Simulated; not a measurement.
Formation energy of ThS2 in the cotunnite structure

Method: PBE, scalar-relativistic; no spin polarisation; PAW, 420 eV, 4×6×4 k-mesh, Gaussian smearing of 0.05 eV. The datasets are the program's generated set soft_2.

The start was a prototype's sites filled with these elements; the Crystallography Open Database holds the compound in this structure.

The structure is orthorhombic, space group Pnma (No. 62). Conventional cell: a = 7.280 Å, b = 4.300 Å, c = 8.650 Å, α = 90.00°, β = 90.00°, γ = 90.00°. Th (site symmetry m) has 7 S at 2.81 to 2.98 Å as nearest neighbours. S (site symmetry m) has 4 Th at 2.81 to 2.86 Å and 2 S at 3.20 Å as nearest neighbours. S (site symmetry m) is surrounded by 5 Th at 2.93 to 3.29 Å and 4 S at 3.34 to 3.37 Å. (Neighbours are counted to 15 % beyond the shortest distance.)

The elements were computed in their standard states with the same datasets, cutoff and functional (metals past bismuth relaxed, though not below 94.5 % of their measured volumes, the rest of the way estimated from pressure and bulk modulus). Absolute energies hang on the potentials; compare differences alone.

Energy of the relaxed cell (12 atoms, smearing extrapolated to zero): -60175.209 eV. Elements, in eV/atom: Th -13233.677, S -902.059.

**Question.** What is the formation energy?

**Answer.** [-60175.209 − (4 × -13233.677 + 8 × -902.059)] / 12 = -2.00 eV/atom, or -193 kJ per mole of atoms.

The value is for 0 K, without zero-point energy. Uncorrected semilocal values for oxides, chalcogenides and halides often miss by tenths of an eV an atom. A negative value shows stability against the elements alone, not against other compounds or structures.

Formal charges Th⁴⁺, S²⁻ balance and leave closed shells on every ion, so a band insulator is expected, and the gap is 1.04 eV.

Semilocal functionals underestimate band gaps, commonly by a third or more. The equation of state has an unusual shape (B0′ outside 2.8 to 7.5), so B0 is less sure. No spin–orbit coupling, a notable omission for heavy elements.

Wall times with 12 atoms in the input, where recorded: PBE single point, 25 s; PBE fixed-volume relaxation (7 runs), 23 to 44 s each. They ran on 8 threads (processor not recorded). This isn't a like-for-like benchmark. The program was a development build.
